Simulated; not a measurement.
Clean, relaxed (110) surface of LaSb, space group Fm-3m (No. 225) (top face towards +c; held atoms: 1, 2, 3, 4):

```xyz
8
Lattice="4.6323 0.0000 0.0000 0.0000 6.5510 0.0000 0.0000 0.0000 23.9484" Properties=species:S:1:pos:R:3 pbc="T T T"
La    2.3161    0.0000    8.5000
Sb    2.3161    3.2755    8.5000
La    0.0000    3.2755   10.8161
Sb    0.0000    0.0000   10.8161
La    2.3161    0.0000   13.2522
Sb    2.3161    3.2755   13.2028
La    0.0000    3.2755   15.3141
Sb    0.0000    0.0000   15.4970
```

All numbers below come from DFT PBE, scalar-relativistic, plane waves, PAW. Plane waves to 420 eV, a k mesh through Γ of 6×5×1 on the computed 8-atom cell and Gaussian smearing (0.10 eV); no spin polarisation. A dipole correction removes the field between periodic images along c.

H (atom) is adsorbed on the top face, one adsorbate per 30.3 Å², and relaxed from 3 starting sites (fractions of a and b). The adsorption energy is E(slab + adsorbate) − E(slab) − E(free adsorbate, spin-polarised where open-shell). Heights count from the highest slab atom after relaxation. Δφ is the top face's. Δp counts per cell along +c. Bonded neighbours lie within 1.25 times the sum of covalent radii. With the adsorbate the cell is lengthened along c to keep the vacuum.

```json
{"start": "top (Sb) at (0.00, 0.00)", "ends at": "(0.00, 0.00), 1 bonded neighbour", "E_ads (eV)": "-1.67", "height (Å)": "1.73", "shortest contact": "H–Sb 1.73 Å", "Δφ (eV)": "-0.68", "Δp (e·Å)": "+0.104"}
{"start": "hollow (La-Sb) at (0.50, 0.75)", "ends at": "(0.50, 0.50), 2 bonded neighbours", "E_ads (eV)": "-2.01", "height (Å)": "0.73", "shortest contact": "H–La 2.43 Å", "Δφ (eV)": "+1.02", "Δp (e·Å)": "-0.135"}
{"start": "bridge (La-Sb) at (0.00, 0.75)", "ends at": "(0.00, 0.84), 2 bonded neighbours", "E_ads (eV)": "-1.84", "height (Å)": "1.29", "shortest contact": "H–Sb 1.81 Å", "Δφ (eV)": "-0.34", "Δp (e·Å)": "+0.053"}
```

The lowest end comes from the hollow (La-Sb) at (0.50, 0.75) start.

Each end is the local minimum or symmetric point that its start leads to. On a slab this thin, differences under about 0.1 eV aren't settled.

The slab is thin: the adsorbate also shifts the bottom face's work function by over 0.1 eV.

Spin-orbit coupling is left out, which matters for the bands of heavy elements. The rocksalt structure is a prototype's; whether LaSb takes it wasn't checked.

Half the bond energy of H2 is 2.27 eV at this level, so against ½ H2 the lowest end of the 3 starts lies at -2.01 + 2.27 = +0.26 eV: two such adatoms would gain energy by leaving as H2.

Wall time of the runs, where recorded: PBE cell relaxation (2 atoms), 8.1 s; PBE relaxation (4 runs, 8 to 9 atoms), 90 s to 9.2 min each. They ran on 4 threads of Arm Neoverse V1. Launch command: `dft run input.yaml --threads 4 --pin off --max-ram 10240MiB --backend cpu --events-out ev --progress --plain --runs-dir out`. Each time covers all that its run computed. The hosts were shared with other jobs. The program was a development build.
